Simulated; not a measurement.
The elements of this relaxed trial crystal are hidden behind letters.

```
lattice vectors (Å)
   3.9175    0.0000    0.0000
   0.0000    7.8764    0.0000
   0.0000    0.0000    5.5736
fractional positions
X 0.5000 0.2595 0.4995
X 0.0000 0.5000 0.9990
X 0.5000 0.7405 0.4995
Z 0.0000 0.0000 0.9981
Q 0.5000 0.0000 0.2864
Q 0.0000 0.2651 0.7380
Q 0.5000 0.5000 0.2414
Q 0.0000 0.7349 0.7380
```

Level of theory: DFT PBE, scalar-relativistic, plane waves, PAW. Cutoff 420 eV, Γ-centred 8×4×6 mesh (8-atom cell), Gaussian smearing of 0.02 eV, no spin polarisation.

```
Space group                              : Pmm2 (No. 25)
Conventional cell                        : a = 3.917 Å, b = 7.876 Å, c = 5.574 Å
Volume per atom                          : 21.50 Å³
Density                                  : 4.22 g/cm³
Energy over the elements                 : −0.770 eV/atom
Gap on the 8×4×6 mesh of the 8-atom cell : 1.64 eV
```

Energies are uncorrected and count from the elements' standard states at the same level.

**Question.** X is a d-block element of period 4, Z is a d-block element of period 5 and Q is a p-block element of period 3. Which elements are they?

**Answer.** X = Zn, Z = Cd, Q = S, so the formula is Zn3CdS4. Density times volume gives a mean mass of 4.22 × 21.50/1.6605 = 54.6 u per atom, and this set has 54.6 u. Zn on a site of symmetry m is surrounded by 4 S at 2.36–2.38 Å; Cd has 4 S at 2.53–2.54 Å; around S on a site of symmetry mm2 lie 2 Zn at 2.36 Å and 2 Cd at 2.53 Å; 3 more sites not described. Other sets within the hints have nearly the same mass, so mass alone doesn't settle it; this one was computed.

Kohn–Sham gaps at this level usually fall short of measured ones. A later test with randomly moved atoms came back to the same energy, though modes that don't fit the test's cell weren't probed.

Wall times with 8 atoms in the input, where recorded: PBE single point, 13 s; PBE cell relaxation (2 runs), 74 s to 4 min each. They ran on one thread of Arm Neoverse V1. Launch command: `dft run input.yaml --threads 1 --pin off --max-ram 2560MiB --backend cpu --events-out ev --progress --plain --runs-dir out`. The times give a sense of scale, and aren't a controlled comparison. The hosts were shared, so the times are rough. The program was a development build.
